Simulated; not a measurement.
Input

```yaml
crystal:
  lattice:
    - [0.0, 2.1551375396, 2.1551375396]
    - [2.1551375396, 0.0, 2.1551375396]
    - [2.1551375396, 2.1551375396, 0.0]
  atoms:
    - { symbol: Li, position: [0.0, 0.0, 0.0] }
hamiltonian:
  xc: blyp
  pseudopotentials:
    kind: paw
    paw:
      Li: "pseudopotentials/Li.paw"
basis:
  ecutwfc: 420
  fft_grid_basis: typed
kpoints:
  mp_grid: { grid: [21, 21, 21], shift: [0, 0, 0] }
magnetization:
  spin_polarized: false
scf:
  occupations: { method: fermi_dirac, width: 0.1 }
output:
  write_density: true
  write_potential: true
  elf: true
  volumetric_format: npy
```

and its output:

```
Engine: dft, aarch64-unknown-linux-gnu
Pseudopotentials: kind: paw
Pseudopotential: Li, paw, valence charge 3, recommended cutoff 420 eV (normal) 
Functional definition: BLYP
  parameter beta = 0.0042
  parameter a = 0.04918
  parameter b = 0.132
  parameter c = 0.2533
  parameter d = 0.349
  exchange = b88_x(beta = beta)
  correlation = lyp_c(a = a, b = b, c = c, d = d)
Crystal: 1 atoms, lattice volume = 20.020 Å³
Basis set: ecut = 420 eV, 387 PW (Γ), exchange–correlation on 48×48×48 points (8 copies of the dense FFT grid, shifted against one another)
Bands: 6, of which v1, the nominal top of the filled ones, is band 2 counted from 1 (1 counted from 0)
Symmetry: 48 space group operations
Space group: Fm-3m (ITA 225), of the structure as read, at distance tolerance 2.7e-5 Å
k-points: 286 of 9261
Non-local potential: Li, projectors of the file, l = 0: 3, l = 1: 2, l = 2: 1
PAW form: soft (Blöchl's): semilocal exchange-correlation on the pseudo side does not see the compensation charge
PAW one-centre angular grid: Li, 110 points (default); XC on 96 Gauss nodes
Initial density: superposition of atomic densities (neutral atoms: chi_scale 0, normalization atom), corrected by the library's trained network
Initial wavefunctions: pseudopotential atomic-orbital guess
Functional: x = b88, c = lyp
SCF iter   1: F=—  HF=-204.947558 eV  |F-HF|=—  |Δ(HF+E_count)|=         —  Δρ=7.45e-4  dr2=1.28e-4  ethr=1.77e-3  ⟨swp⟩=4.1  Hψ=13286  notcnv=0
SCF iter   2: F=—  HF=-204.947616 eV  |F-HF|=—  |Δ(HF+E_count)|=   5.79e-5  Δρ=3.76e-4  dr2=3.18e-5  ethr=4.27e-6  ⟨swp⟩=2.0  Hψ=4399  notcnv=0
SCF iter   3: F=—  HF=-204.947666 eV  |F-HF|=—  |Δ(HF+E_count)|=   5.02e-5  Δρ=5.37e-5  dr2=3.04e-7  ethr=1.06e-6  ⟨swp⟩=2.0  Hψ=2174  notcnv=0
iter 4 did not close the SCF: its close was put off for the readings that it lacked (scf_convergence_deferred on its scf_iter line)
SCF iter   4: F=-204.947668 eV  HF=-204.947668 eV  |F-HF|=1.43e-8  |Δ(HF+E_count)|=   1.66e-6  Δρ=3.87e-6  dr2=2.38e-9  ethr=1.01e-8  ⟨swp⟩=2.7  Hψ=2213  notcnv=0
iter 5 did not close the SCF: its close was put off for the readings that it lacked (scf_convergence_deferred on its scf_iter line)
SCF iter   5: F=-204.947668 eV  HF=-204.947668 eV  |F-HF|=5.06e-10  |Δ(HF+E_count)|=   1.82e-8  Δρ=7.67e-7  dr2=1.02e-10  ethr=7.94e-11  ⟨swp⟩=2.0  Hψ=2213  notcnv=0
SCF iter   6: F=-204.947668 eV  HF=-204.947668 eV  |F-HF|=3.07e-12  |Δ(HF+E_count)|=  6.69e-10  Δρ=3.79e-8  dr2=1.52e-13  ethr=3.39e-12  ⟨swp⟩=1.0  Hψ=4599  notcnv=0
SCF 1 converged in 6 iterations: F = -204.947668 eV  dr2 = 1.52e-13
SCF converged after 6 iterations
Free energy (F): -204.947668 eV
Harris-Foulkes:  -204.947668 eV  (|F-HF|=3.07e-12)
Internal energy: -204.931394 eV  (E = F + TS)
E sigma→0 (E₀):  -204.939531 eV
Entropy (-TS):   -0.016274 eV (-16.274 meV/atom)
Fermi energy:    1.466139 eV
--- Per-component energies (eV) ---
  E_band       = -91.311689
  E_kinetic    = 21.302276
  E_local      = -131.929883  (includes V_loc(G=0)·N_el)
  E_nonlocal   = -33.239558
  E_hartree    = 39.206105
  E_xc         = -9.695769
  E_vxc        = -12.575250  (∫ρ·V_xc dr)
  E_paw        = -21.648173  (= ΣΔE_a)
  E_vpaw       = -13.281495  (= ΣTr[D̂ρ^β])
  E_aug_tail   = 0.000008  (compensation charges beyond the density's cutoff)
  E_ewald      = -68.926401
  E_smearing   = -0.016274  (= −TS)
  E_closure    = 0.000000  (closes the sum)
  Σ components = -204.947668   (vs F -204.947668, Δ=0.00e0)
--- Band table (eV; the first three rows and the last of 286) ---
  k-point 0: bands = ["-45.7253", "-2.0787", "15.6633", "15.6633", "15.6633", "19.9266"]
  k-point 1: bands = ["-45.7249", "-2.0382", "15.2379", "15.5746", "15.5746", "19.3258"]
  k-point 2: bands = ["-45.7237", "-1.9167", "14.1407", "15.3493", "15.3493", "19.0172"]
  k-point 285: bands = ["-45.7014", "4.5690", "5.1806", "6.1333", "10.2518", "18.3659"]
```

Launched by

```sh
dft run input.yaml --threads 2 --pin off --max-ram 5120MiB --backend cpu --events-out ev --progress --plain --runs-dir out
```

On 2 threads of Arm Neoverse V1 (shared host) this took about 1.4 s of wall time and 2.8 s of CPU time.
